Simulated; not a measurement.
All numbers below come from DFT PBE, scalar-relativistic, plane waves, PAW. All cells share a 420 eV cutoff and Γ-centred k meshes spaced about 0.3 Å⁻¹ or finer (0.25 for metals, 2π included). No spin polarisation in the final relaxations.

Each of these unrelaxed guesses is relaxed in cell and atoms within its symmetry. A guess keeps its type if space group and coordination stay and the shape of the cell changes little (axis ratios within about 15 %, angles within 6°); the volume may change.

1. ZrNb2N3

```
Zr Nb N
1.0
    -1.60000    1.60000    6.79500
     1.60000   -1.60000    6.79500
     1.60000    1.60000   -6.79500
Zr Nb N
1 2 3
Cartesian
  0.0000 0.0000 0.0000
  0.0000 0.0000 4.5295
  0.0000 0.0000 9.0605
  0.0000 0.0000 11.3245
  0.0000 0.0000 2.2655
  0.0000 0.0000 6.7950
```

2. Li2HRh2

```
Li H Rh
1.0
     6.19739    0.00000    0.00000
     0.00000    6.19739    0.00000
     0.00000    0.00000    2.93962
Li H Rh
4 2 4
Direct
  0.17408 0.67408 0.50000
  0.82592 0.32592 0.50000
  0.32592 0.17408 0.50000
  0.67408 0.82592 0.50000
  0.50000 0.50000 0.00000
  0.00000 0.00000 0.00000
  0.61914 0.11914 0.00000
  0.38086 0.88086 0.00000
  0.88086 0.61914 0.00000
  0.11914 0.38086 0.00000
```

**Question.** Which keep their type?

**Answer.** Guess 1 keeps its type.

```
guess  kept  start group  end group  V start (Å³/atom)  V end  b/a and c/a, end over start  nearest neighbours start  nearest neighbours end
    1   yes       I4/mmm     I4/mmm               11.6   11.3                   1.00, 1.01           N 6, Nb 6, Zr 6         N 6, Nb 6, Zr 6
    2    no       P4/mbm     P4/mbm               11.3   11.9                   1.00, 1.79          H 12, Li 6, Rh 7         H 4, Li 7, Rh 2
```

Neighbours count within 15 % of an atom's shortest distance; end groups are read at 0.02 Å (0.05 Å in metals).

A magnetic state wasn't ruled out in cells without spin, among them Li2HRh2 P4/mbm. Cells relaxed within their symmetry can be saddle points.

Cost: 4 of the runs behind this (PBE cell relaxation; inputs of 6 to 10 atoms) needed 18 s to 3.9 min of wall time each, on one thread of AMD EPYC 7R43 (Zen 3) or Arm Neoverse V1. Launch command: `dft run input.yaml --threads 1 --pin off --max-ram 2560MiB --backend cpu --events-out ev --progress --plain --runs-dir out`. The hosts were shared with other jobs. The program was a development build.
